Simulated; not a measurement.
# CrB (Fm-3m): further runs

The runs below take CrB through band structure, with r2SCAN, r2SCAN+U.

All numbers are computed with an electronic-structure code; they aren't measurements. Logs are shortened: lines on timing, memory, paths and dates and some standing lists are left out, and cuts for length are marked.

### Step 1. The structure

It takes space group Fm-3m (No. 225, cubic). The conventional cell has a = 4.159 Å, b = 4.159 Å, c = 4.159 Å, α = 90.00°, β = 90.00°, γ = 90.00°. Cr (site symmetry m-3m) has 6 B at 2.08 Å as nearest neighbours. B (site symmetry m-3m) is surrounded by 6 Cr at 2.08 Å.

The cell was built by a generator and needn't be a form met in nature.

### Step 2. Band structure, r2SCAN, collinear spin, ferromagnetic start

input.yaml reads:

```yaml
crystal:
  lattice:
    - [0.0, 2.07968, 2.07968]
    - [2.07968, 0.0, 2.07968]
    - [2.07968, 2.07968, 0.0]
  atoms:
    - { symbol: Cr, position: [0.5, 0.5, 0.5], spin: 3.0 }
    - { symbol: B, position: [0.0, 0.0, 0.0] }
hamiltonian:
  xc: r2scan
  pseudopotentials: { kind: paw }
magnetization:
  spin_polarized: true
kpoints:
  mp_grid: { grid: [11, 11, 11] }
  band_path:
    path:
      - [[0.0, 0.0, 0.0], [0.5, 0.0, 0.5], [0.5, 0.25, 0.75], [0.375, 0.375, 0.75], [0.0, 0.0, 0.0], [0.5, 0.5, 0.5], [0.625, 0.25, 0.625], [0.5, 0.25, 0.75], [0.5, 0.5, 0.5], [0.375, 0.375, 0.75]]
      - [[0.625, 0.25, 0.625], [0.5, 0.0, 0.5]]
    npoints: 14
scf:
  occupations: { method: fermi_dirac, width: 0.05 }
  n_extra_bands: 6
output:
  forces: true
  stress: true
  eigenvalues: true
  fatbands: true
  write_density: true
  write_potential: true
  elf: true
  volumetric_format: npy
```

Potentials or basis: built-in PAW.

Launch:

```bash
dft run input.yaml --threads 2 --pin off --max-ram 5632MiB --backend cpu --events-out ev --progress --plain --runs-dir out
```

Log:

```text
Warning: RAYON_NUM_THREADS=2 ignored (pool sized by the plan → 2); use --threads N
scf.n_extra_bands = 6 over 9 filled bands (N_el = 17.0): the run solves 15 bands
Engine: dft, aarch64-unknown-linux-gnu
Pseudopotentials: kind: paw
Pseudopotential: Cr, paw, valence charge 14, recommended cutoff 500 eV (meta_gga), Cr.paw
Pseudopotential: B, paw, valence charge 3, recommended cutoff 500 eV (meta_gga), B.paw
Functional definition: r2SCAN
  parameter k0 = 0.174
  parameter k1 = 0.065
  parameter a1 = 4.9479
  exchange = r2scan_x(k0 = k0, k1 = k1, a1 = a1)
  correlation = r2scan_c
Crystal: 2 atoms, lattice volume = 17.990 Å³
Basis set: ecut = 500 eV, 459 PW (Γ), exchange–correlation on 96×96×96 points (64 copies of the dense FFT grid, shifted against one another)
Bands: 15, of which v1, the nominal top of the filled ones, is band 9 counted from 1 (8 counted from 0)
Symmetry: 48 space group operations
Space group: Fm-3m (ITA 225), of the structure as read, at distance tolerance 2.6e-5 Å
Magnetic group: BNS 225.116 (UNI 1618), of the structure as read, at distance tolerance 2.6e-5 Å
k-points: 56 of 1331
Non-local potential: Cr, projectors of the file, l = 0: 3, l = 1: 2, l = 2: 3, l = 3: 1
Non-local potential: B, projectors of the file, l = 0: 2, l = 1: 2, l = 2: 1
PAW form: soft (Blöchl's): semilocal exchange-correlation on the pseudo side does not see the compensation charge
PAW frozen core: Cr, regenerated for the run's functional (the file was generated under x = pbe(κ = 0.804, μ = 0.2195149727645171), c = pbe(β = 0.06672455060314922))
PAW frozen core: B, regenerated for the run's functional (the file was generated under x = pbe(κ = 0.804, μ = 0.2195149727645171), c = pbe(β = 0.06672455060314922))
PAW one-centre angular grid: Cr, 590 points (default); XC on 160 Gauss nodes
PAW one-centre angular grid: B, 302 points (default); XC on 160 Gauss nodes
Initial density: superposition of atomic densities (chi_scale 0.1, normalization cell)
Starting moments: Σ|m| = 3 μB on 1 of 2 sites
Initial wavefunctions: pseudopotential atomic-orbital guess
Functional: x = r2scan, c = r2scan; τ floored in thin density (d = 2e-4 eV/Å³)
SCF iter   1: F=—  HF=-3541.732789 eV  |F-HF|=—  |Δ(HF+E_count)|=         —  Δρ=2.12e-1 (↑2.12e-1 ↓9.59e-2)  dr2=1.46e1  dr2_τ=1.80e-1  dr2_m=1.35e0  M=1.208 μB ∫|m|=1.681 μB  β_m=0.50  ethr=3.10e-3  ⟨swp⟩=4.1  Hψ=7416  notcnv=0
Mixer restart at iter 1: flushing history
preconditioner: auto → none  [metal: Δε(μ)=0.087 eV  Ē_g=12.653 eV  σ=0.050 eV  W_gap=0.39  n_scr=8 (ndim 8)  ℏωp=26.3 eV  f_vac=0.000  D(μ)=1.21/eV (n_scr^D=14)  sad-step TF]
SCF iter   2: F=—  HF=-3539.400778 eV  |F-HF|=—  |Δ(HF+E_count)|=    2.33e0  Δρ=9.20e-2 (↑9.20e-2 ↓5.97e-2)  dr2=4.05e0  dr2_τ=1.43e-2  dr2_m=2.10e-1  M=1.212 μB ∫|m|=1.788 μB  β_m=1.00  ethr=3.10e-3  ⟨swp⟩=2.8  Hψ=4155  notcnv=0  defer=155  κ⁻¹=1.0e0(r=1)
SCF iter   3: F=—  HF=-3538.613801 eV  |F-HF|=—  |Δ(HF+E_count)|=   7.87e-1  Δρ=2.62e-2 (↑2.29e-2 ↓2.62e-2)  dr2=1.35e-1  dr2_τ=1.02e-2  dr2_m=2.24e-3  M=1.178 μB ∫|m|=1.831 μB  β_m=1.00  ethr=3.10e-3  ⟨swp⟩=2.7  Hψ=3737  notcnv=0  defer=155  κ⁻¹=2.4e-2(r=2)
SCF iter   4: F=—  HF=-3539.654670 eV  |F-HF|=—  |Δ(HF+E_count)|=         —  Δρ=1.21e-1 (↑1.21e-1 ↓9.84e-2)  dr2=2.00e-1  dr2_τ=6.36e-2  dr2_m=1.96e0  M=0.095 μB ∫|m|=0.331 μB  β_m=1.00  ethr=7.95e-4  ⟨swp⟩=2.7  Hψ=3755  notcnv=0  defer=159
Mixer restart at iter 4: flushing history
SCF iter   5: F=—  HF=-3539.264831 eV  |F-HF|=—  |Δ(HF+E_count)|=   3.90e-1  Δρ=6.76e-2 (↑6.76e-2 ↓3.06e-2)  dr2=1.57e0  dr2_τ=1.40e-2  dr2_m=7.71e-2  M=0.397 μB ∫|m|=0.545 μB  β_m=0.30  ethr=2.94e-4  ⟨swp⟩=3.0  Hψ=3701  notcnv=0  defer=159
SCF iter   6: F=—  HF=-3539.105441 eV  |F-HF|=—  |Δ(HF+E_count)|=   1.59e-1  Δρ=9.03e-3 (↑9.03e-3 ↓7.82e-3)  dr2=8.88e-3  dr2_τ=1.56e-3  dr2_m=9.74e-3  M=0.326 μB ∫|m|=0.450 μB  β_m=0.45  ethr=2.94e-4  ⟨swp⟩=3.2  Hψ=4588  notcnv=0  defer=115  κ⁻¹=1.0e0(r=1)
SCF iter   7: F=—  HF=-3539.115746 eV  |F-HF|=—  |Δ(HF+E_count)|=   1.03e-2  Δρ=9.64e-3 (↑9.64e-3 ↓7.41e-3)  dr2=5.21e-3  dr2_τ=2.89e-4  dr2_m=1.12e-2  M=0.376 μB ∫|m|=0.499 μB  β_m=0.65  ethr=5.22e-5  ⟨swp⟩=2.4  Hψ=2760  notcnv=0  defer=114  κ⁻¹=1.3e-3(r=2)
SCF iter   8: F=—  HF=-3539.121323 eV  |F-HF|=—  |Δ(HF+E_count)|=   5.58e-3  Δρ=7.83e-3 (↑7.83e-3 ↓6.06e-3)  dr2=2.37e-3  dr2_τ=2.12e-4  dr2_m=7.61e-3  M=0.422 μB ∫|m|=0.544 μB  β_m=1.00  ethr=3.07e-5  ⟨swp⟩=1.3  Hψ=1772  notcnv=0  defer=114  κ⁻¹=3.3e-4(r=3)
SCF iter   9: F=—  HF=-3539.122543 eV  |F-HF|=—  |Δ(HF+E_count)|=   1.22e-3  Δρ=1.20e-3 (↑8.97e-4 ↓1.20e-3)  dr2=9.41e-5  dr2_τ=8.94e-6  dr2_m=1.60e-4  M=0.530 μB ∫|m|=0.687 μB  β_m=1.00  ethr=1.39e-5  ⟨swp⟩=2.0  Hψ=3246  notcnv=0  defer=114  κ⁻¹=4.5e-5(r=4)
SCF iter  10: F=—  HF=-3539.124346 eV  |F-HF|=—  |Δ(HF+E_count)|=   1.80e-3  Δρ=1.76e-3 (↑1.76e-3 ↓1.44e-3)  dr2=4.52e-5  dr2_τ=1.19e-5  dr2_m=4.17e-4  M=0.522 μB ∫|m|=0.691 μB  β_m=1.00  ethr=5.53e-7  ⟨swp⟩=2.0  Hψ=2682  notcnv=0  defer=114  κ⁻¹=1.5e-5(r=5)
SCF iter  11: F=—  HF=-3539.124615 eV  |F-HF|=—  |Δ(HF+E_count)|=   2.69e-4  Δρ=1.34e-3 (↑1.34e-3 ↓1.17e-3)  dr2=7.69e-6  dr2_τ=7.37e-6  dr2_m=2.58e-4  M=0.553 μB ∫|m|=0.737 μB  β_m=1.00  ethr=2.66e-7  ⟨swp⟩=2.0  Hψ=2684  notcnv=0  defer=114  κ⁻¹=2.0e-6(r=6)
SCF iter  12: F=—  HF=-3539.124642 eV  |F-HF|=—  |Δ(HF+E_count)|=   2.72e-5  Δρ=9.72e-4 (↑9.72e-4 ↓9.19e-4)  dr2=1.68e-6  dr2_τ=4.15e-6  dr2_m=1.47e-4  M=0.570 μB ∫|m|=0.759 μB  β_m=1.00  ethr=4.52e-8  ⟨swp⟩=2.1  Hψ=2717  notcnv=0  defer=114  κ⁻¹=2.8e-7(r=7)
SCF iter  13: F=—  HF=-3539.124690 eV  |F-HF|=—  |Δ(HF+E_count)|=   4.87e-5  Δρ=2.17e-4 (↑1.65e-4 ↓2.17e-4)  dr2=9.68e-7  dr2_τ=1.48e-7  dr2_m=5.84e-6  M=0.601 μB ∫|m|=0.795 μB  β_m=1.00  ethr=9.90e-9  ⟨swp⟩=3.0  Hψ=3209  notcnv=0  defer=115  κ⁻¹=2.1e-8(r=8)
SCF iter  14: F=—  HF=-3539.124747 eV  |F-HF|=—  |Δ(HF+E_count)|=   5.61e-5  Δρ=4.73e-5 (↑4.14e-5 ↓4.73e-5)  dr2=8.01e-8  dr2_τ=1.06e-8  dr2_m=2.67e-7  M=0.606 μB ∫|m|=0.801 μB  β_m=1.00  ethr=5.69e-9  ⟨swp⟩=2.3  Hψ=2813  notcnv=0  defer=115  κ⁻¹=1.5e-6(r=8)
SCF iter  15: F=—  HF=-3539.124774 eV  |F-HF|=—  |Δ(HF+E_count)|=   2.78e-5  Δρ=1.78e-5 (↑1.78e-5 ↓1.53e-5)  dr2=9.92e-8  dr2_τ=3.62e-9  dr2_m=1.01e-8  M=0.607 μB ∫|m|=0.801 μB  β_m=1.00  ethr=4.71e-10  ⟨swp⟩=3.0  Hψ=3271  notcnv=0  defer=115  κ⁻¹=8.7e-7(r=8)
SCF iter  16: F=—  HF=-3539.124785 eV  |F-HF|=—  |Δ(HF+E_count)|=   1.03e-5  Δρ=8.79e-6 (↑8.79e-6 ↓6.19e-6)  dr2=7.81e-9  dr2_τ=9.03e-10  dr2_m=3.16e-9  M=0.607 μB ∫|m|=0.800 μB  β_m=1.00  ethr=4.71e-10  ⟨swp⟩=2.3  Hψ=2799  notcnv=0  defer=115  κ⁻¹=2.3e-7(r=8)
SCF iter  17: F=—  HF=-3539.124787 eV  |F-HF|=—  |Δ(HF+E_count)|=   2.27e-6  Δρ=2.34e-5 (↑2.34e-5 ↓1.74e-5)  dr2=6.74e-9  dr2_τ=2.32e-9  dr2_m=6.81e-8  M=0.607 μB ∫|m|=0.801 μB  β_m=1.00  ethr=4.59e-11  ⟨swp⟩=3.0  Hψ=3617  notcnv=0  defer=115  κ⁻¹=8.1e-7(r=8)
SCF iter  18: F=—  HF=-3539.124787 eV  |F-HF|=—  |Δ(HF+E_count)|=   1.34e-7  Δρ=1.25e-5 (↑1.25e-5 ↓1.07e-5)  dr2=1.07e-9  dr2_τ=8.39e-10  dr2_m=2.16e-8  M=0.608 μB ∫|m|=0.802 μB  β_m=1.00  ethr=3.97e-11  ⟨swp⟩=2.1  Hψ=2701  notcnv=0  defer=115  κ⁻¹=5.6e-7(r=8)
SCF iter  19: F=—  HF=-3539.124787 eV  |F-HF|=—  |Δ(HF+E_count)|=   3.36e-8  Δρ=1.19e-5 (↑1.19e-5 ↓1.06e-5)  dr2=7.38e-10  dr2_τ=7.68e-10  dr2_m=2.01e-8  M=0.608 μB ∫|m|=0.802 μB  β_m=1.00  ethr=6.27e-12  ⟨swp⟩=2.0  Hψ=2659  notcnv=0  defer=115  κ⁻¹=1.4e-8(r=8)
SCF iter  20: F=—  HF=-3539.124787 eV  |F-HF|=—  |Δ(HF+E_count)|=   3.29e-8  Δρ=1.22e-5 (↑1.22e-5 ↓1.11e-5)  dr2=7.17e-10  dr2_τ=8.30e-10  dr2_m=2.17e-8  M=0.608 μB ∫|m|=0.802 μB  β_m=1.00  ethr=4.34e-12  ⟨swp⟩=2.0  Hψ=2678  notcnv=0  defer=115  κ⁻¹=1.4e-8(r=8)
SCF iter  21: F=—  HF=-3539.124787 eV  |F-HF|=—  |Δ(HF+E_count)|=   3.58e-7  Δρ=2.16e-6 (↑2.16e-6 ↓1.60e-6)  dr2=9.52e-11  dr2_τ=2.04e-11  dr2_m=5.25e-10  M=0.612 μB ∫|m|=0.808 μB  β_m=1.00  ethr=4.22e-12  ⟨swp⟩=3.8  Hψ=3947  notcnv=0  defer=115  κ⁻¹=1.4e-8(r=8)
SCF iter  22: F=-3539.124787 eV  HF=-3539.124787 eV  |F-HF|=5.39e-10  |Δ(HF+E_count)|=   3.58e-9  Δρ=2.31e-6 (↑2.31e-6 ↓4.87e-7)  dr2=1.14e-9  dr2_τ=1.39e-11  dr2_m=1.97e-10  M=0.612 μB ∫|m|=0.808 μB  ethr=1.00e-12  ⟨swp⟩=8.4  Hψ=9699  notcnv=0
SCF 1 converged in 22 iterations: F = -3539.124787 eV  dr2 = 1.14e-9
this state was not tested for a lower state beside it, because the mixer in use, unlike msr1, does not test its closes by its own steps (another_mixer; see scf.mixing.algorithm and scf.lower_state_search)
NSCF: frozen V_eff on 142 k-points
SCF converged after 22 iterations
Magnetization: 0.6124 μB (8.8062 up, 8.1938 down)
Absolute magnetization: 0.8083 μB (∫|ρ↑−ρ↓|, with the PAW one-centre terms)
Spin contamination: 0.0147 ħ² per cell (⟨S²⟩ above its minimum at these occupations)
Per-site moments (μB) at R_I (Å): [(0.6338284365077452, 0.8578680000000002), (-0.07935733747968395, 0.8578680000000002)]
Free energy (F): -3539.124787 eV
Harris-Foulkes:  -3539.124787 eV  (|F-HF|=5.39e-10)
Internal energy: -3539.110353 eV  (E = F + TS)
E sigma→0 (E₀):  -3539.117570 eV
Entropy (-TS):   -0.014434 eV (-7.217 meV/atom)
Fermi energy:    16.582016 eV
--- Per-component energies (eV) ---
  E_band       = -176.531761
  E_kinetic    = 393.053971
  E_local      = -1387.721325  (includes V_loc(G=0)·N_el)
  E_nonlocal   = 91.133745
  E_hartree    = 602.653204
  E_xc         = -169.650382
  E_vxc        = -242.579228  (∫ρ·V_xc dr)
  E_paw        = -1282.883565  (= ΣΔE_a)
  E_vpaw       = -250.418186  (= ΣTr[D̂ρ^β])
  E_aug_tail   = 0.000223  (compensation charges beyond the density's cutoff)
  E_vtau       = 14.691136  (kinetic-family band-sum trace: ∫τ·v_τ [+ j·A + Jᵃ·Aᵃ] dr)
  E_ewald      = -1785.405456
  E_core_change = -0.290769  (= ΣΔE_core)
  E_smearing   = -0.014434  (= −TS)
  E_closure    = -0.000000  (closes the sum)
  Σ components = -3539.124787   (vs F -3539.124787, Δ=0.00e0)
--- Forces (eV/Å), atoms counted from 1 ---
  atom   1  Cr     0.00000000     0.00000000    -0.00000000
  atom   2  B     -0.00000000     0.00000000    -0.00000000
  max |Σ_I F_I| component: 8.30e-29 eV/Å
--- Stress (GPa, compression-positive) ---
       -1.274707      -0.000000       0.000000
        0.000000      -1.274707      -0.000000
       -0.000000       0.000000      -1.274707
  P = ⅓ Tr σ = -1.2747 GPa (-12.747 kbar)
--- Band table (eV; the first three rows and the last of 112) ---
  k-point 0 ↑: bands = ["-58.7173", "-28.7386", "-28.7386", "-28.7386", "4.0091", "14.9109", "14.9109", "14.9109", "15.6825", "15.6825", "21.2274", "21.2274", "21.2274", "32.0346", "35.5940"]
  k-point 1 ↑: bands = ["-58.7145", "-28.7597", "-28.7410", "-28.7410", "4.2319", "14.6625", "14.9114", "14.9114", "15.4603", "15.4603", "20.9935", "21.6877", "21.6877", "31.6030", "35.6127"]
  k-point 2 ↑: bands = ["-58.7070", "-28.8160", "-28.7475", "-28.7475", "4.8819", "13.9657", "14.4153", "14.4153", "15.5536", "15.5536", "20.4114", "22.7524", "22.7524", "30.5693", "35.3859"]
  k-point 55 ↓: bands = ["-57.6620", "-27.9220", "-27.9078", "-27.8297", "9.0787", "12.3172", "12.4042", "13.6351", "18.2595", "18.5229", "19.0008", "20.7086", "21.4111", "31.6997", "32.9901"]
```

It took 10 s on 2 threads of Arm Neoverse V1, shared host; peak memory 0.35 GiB.

Results:

- Free energy: -3539.1248 eV
- Pressure: -1.3 GPa
- Band gap on the k mesh: none (metal or under the smearing width)
- Net moment: 0.61 μB per cell
- Absolute moment: 0.81 μB per cell
- Site moments: Cr +0.63; B -0.08 μB

Levels at the corners of the path, in eV from the Fermi level:
Spin up:
```tsv
point	band 5	band 6	band 7	band 8	band 9	band 10	band 11	band 12
Γ	-12.57	-1.67	-1.67	-1.67	-0.90	-0.90	4.65	4.65
X	-8.34	-4.46	-3.66	-0.06	0.68	0.68	1.12	1.12
W	-7.48	-4.35	-4.35	-3.34	0.68	1.46	1.46	3.46
K	-7.64	-4.69	-4.46	-2.40	0.38	0.53	1.60	4.31
Γ	-12.57	-1.67	-1.67	-1.67	-0.90	-0.90	4.65	4.65
L	-7.26	-7.00	-3.78	-3.78	0.23	0.23	2.14	9.17
U	-7.64	-4.69	-4.46	-2.40	0.38	0.53	1.60	4.31
W	-7.48	-4.35	-4.35	-3.34	0.68	1.46	1.46	3.46
L	-7.26	-7.00	-3.78	-3.78	0.23	0.23	2.14	9.17
K	-7.64	-4.69	-4.46	-2.40	0.38	0.53	1.60	4.31
U	-7.64	-4.69	-4.46	-2.40	0.38	0.53	1.60	4.31
X	-8.34	-4.46	-3.66	-0.06	0.68	0.68	1.12	1.12
```
Spin down:
| point | band 4 | band 5 | band 6 | band 7 | band 8 | band 9 | band 10 | band 11 | band 12 | band 13 |
| --- | --- | --- | --- | --- | --- | --- | --- | --- | --- | --- |
| Γ | -44.32 | -12.66 | -0.68 | -0.68 | -0.68 | -0.30 | -0.30 | 4.40 | 4.40 | 4.40 |
| X | -44.42 | -8.36 | -4.52 | -2.90 | 0.58 | 0.99 | 0.99 | 1.86 | 1.86 | 5.14 |
| W | -44.42 | -7.50 | -4.10 | -4.10 | -3.13 | 1.86 | 2.18 | 2.18 | 3.87 | 4.67 |
| K | -44.39 | -7.66 | -4.36 | -4.35 | -2.12 | 1.08 | 1.53 | 2.58 | 4.80 | 5.00 |
| Γ | -44.32 | -12.66 | -0.68 | -0.68 | -0.68 | -0.30 | -0.30 | 4.40 | 4.40 | 4.40 |
| L | -44.35 | -7.15 | -7.09 | -3.45 | -3.45 | 1.30 | 1.30 | 3.06 | 9.36 | 9.36 |
| U | -44.39 | -7.66 | -4.36 | -4.35 | -2.12 | 1.08 | 1.53 | 2.58 | 4.80 | 5.00 |
| W | -44.42 | -7.50 | -4.10 | -4.10 | -3.13 | 1.86 | 2.18 | 2.18 | 3.87 | 4.67 |
| L | -44.35 | -7.15 | -7.09 | -3.45 | -3.45 | 1.30 | 1.30 | 3.06 | 9.36 | 9.36 |
| K | -44.39 | -7.66 | -4.36 | -4.35 | -2.12 | 1.08 | 1.53 | 2.58 | 4.80 | 5.00 |
| U | -44.39 | -7.66 | -4.36 | -4.35 | -2.12 | 1.08 | 1.53 | 2.58 | 4.80 | 5.00 |
| X | -44.42 | -8.36 | -4.52 | -2.90 | 0.58 | 0.99 | 0.99 | 1.86 | 1.86 | 5.14 |

Caveat: the magnetic or orbital state may not be the lowest; a cell with one magnetic atom can't hold antiferromagnetic order, which such compounds often take; the PAW data sets come from PBE, with cores solved anew for the run's functional, which leaves a small shift of forces and pressure.

[end of part 1 of 2]
